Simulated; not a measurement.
Cs2P3 with different potentials

System: Cs$_{2}$P$_{3}$, a cell derived from the structure in space group 69 by a strain and random displacements, 10 atoms in the cell.

```
CELL_PARAMETERS angstrom
4.70022 5.13257 0.02733
4.65991 -5.09484 -0.07358
-4.64311 -0.09435 -7.67631
ATOMIC_POSITIONS crystal
Cs 0.84748 0.62103 0.34087
Cs 0.35905 0.11981 0.33552
Cs 0.37536 0.07248 0.83153
Cs 0.81424 0.65640 0.84620
P 0.96903 0.23810 0.97068
P 0.82613 0.09509 0.69373
P 0.21207 0.47371 0.70176
P 0.36365 0.62250 0.98210
P 0.22911 0.50528 0.12360
P 0.95728 0.21919 0.55844
```

All runs use PBE; k-mesh 2×2×2 Γ-centred; Fermi–Dirac smearing of 0.15 eV; no spin polarisation; no spin–orbit coupling. The program's pressures include its basis correction.

| run | pressure (GPa) | Fx on P7 (eV/Å) |
| --- | --- | --- |
| built-in PAW soft set 1, 420 eV | 1.58 | 1.991 |
| built-in PAW hard set, 700 eV | 1.58 | 1.992 |
| unnamed code hand-made PAW, 600 eV | 1.58 | 1.990 |

What does the all-electron calculation give for these quantities?

All-electron LAPW, inner shells by Dirac's equation: pressure 1.58 GPa, Fx on P7 1.989 eV/Å. All forces:

| atom | Fx (eV/Å) | Fy (eV/Å) | Fz (eV/Å) |
| --- | --- | --- | --- |
| Cs1 | -0.024 | 0.068 | 0.028 |
| Cs2 | -0.079 | -0.063 | 0.000 |
| Cs3 | -0.031 | 0.026 | -0.107 |
| Cs4 | -0.038 | 0.069 | 0.088 |
| P5 | -1.014 | 0.043 | -0.368 |
| P6 | -0.796 | -0.068 | -0.092 |
| P7 | 1.989 | -0.097 | -0.547 |
| P8 | 0.405 | -0.015 | 0.091 |
| P9 | 0.188 | 0.050 | -0.467 |
| P10 | -0.598 | -0.012 | 1.374 |

The k-mesh is coarse, so these values belong to this mesh and can lie far from the converged ones.
